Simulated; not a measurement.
Two free-standing sheets computed with an electronic-structure code: CdI2 (1T monolayer, relaxed with r2SCAN, a = 4.290 Å); SrCl2 (1T monolayer, relaxed with r2SCAN, a = 4.432 Å). Levels count from the vacuum; they are Kohn-Sham or hybrid levels of free sheets, without interface dipoles, strain from stacking or quasiparticle shifts. Simulated, non-magnetic, generated structures, which need not be known phases.

| level | CdI2 valence top (eV) | CdI2 conduction bottom (eV) | SrCl2 valence top (eV) | SrCl2 conduction bottom (eV) |
| --- | --- | --- | --- | --- |
| PBE | -6.36 | -3.86 | -7.96 | -2.15 |
| r2SCAN | -6.70 | -3.75 | -8.34 | -1.73 |
| HSE06 | -7.03 | -3.57 | -8.93 | -1.82 |
| HSE06+SOC | -6.66 | -3.54 | -8.92 | -1.82 |
| PBE0 | -7.39 | -3.23 | -9.32 | -1.48 |

Question: Work out the band offsets of the pair with HSE06+SOC.

Answer: Valence offset: -6.66 − (-8.92) = 2.26 eV, with CdI2 on top. Conduction offset: |-3.54 − (-1.82)| = 1.72 eV, with CdI2 lower.

Question: Which type of alignment is that, and where do carriers collect?

Answer: Type I: both edges of CdI2 lie inside the gap of SrCl2, so electrons and holes collect in CdI2. All levels in the table give this type.

Question: What is the lattice mismatch?

Answer: (4.432 − 4.290)/4.290 = +3.3 %, so a stack forms a moiré pattern or strains both layers.

Question: Do the edges of CdI2 straddle the water redox levels at pH 0, −4.44 and −5.67 eV?

Answer: The conduction bottom, -3.54 eV, lies 0.90 eV above H⁺/H₂, and the valence top, -6.66 eV, 0.99 eV below O₂/H₂O: yes, before overpotentials and solvation.

Only the levels marked +SOC include spin-orbit coupling.

Where an edge lies off the special points, it is a point of the mesh or the k point where a search put PBE's edge or least direct gap, reused for the other functionals, whose own edges may lie a little apart; PBE's own value is read along its path and can be a few hundredths of an eV high.

The meshes of the hybrids are coarse, so their gaps aren't converged to the digits shown.

Timing: 14 timed runs behind this (inputs of 3 atoms) needed 5.3 s to 3.1 min of wall time each (median 25 s), on 2 threads of AMD EPYC 7R13 (Zen 3), plus one NVIDIA H100 GPU for 10 of the runs. Among them: PBE band structure (2 runs), 5.3 to 12 s each on 2 threads; PBE relaxation (2 runs), 22 to 23 s each on one NVIDIA H100 GPU, with 2 threads; r2SCAN relaxation (2 runs), 21 to 26 s each on one NVIDIA H100 GPU, with 2 threads; PBE0 single point (2 runs), 49 s to 1.7 min each on one NVIDIA H100 GPU, with 2 threads. Each time covers all that its run computed. The hosts were shared, and the program was a development build.
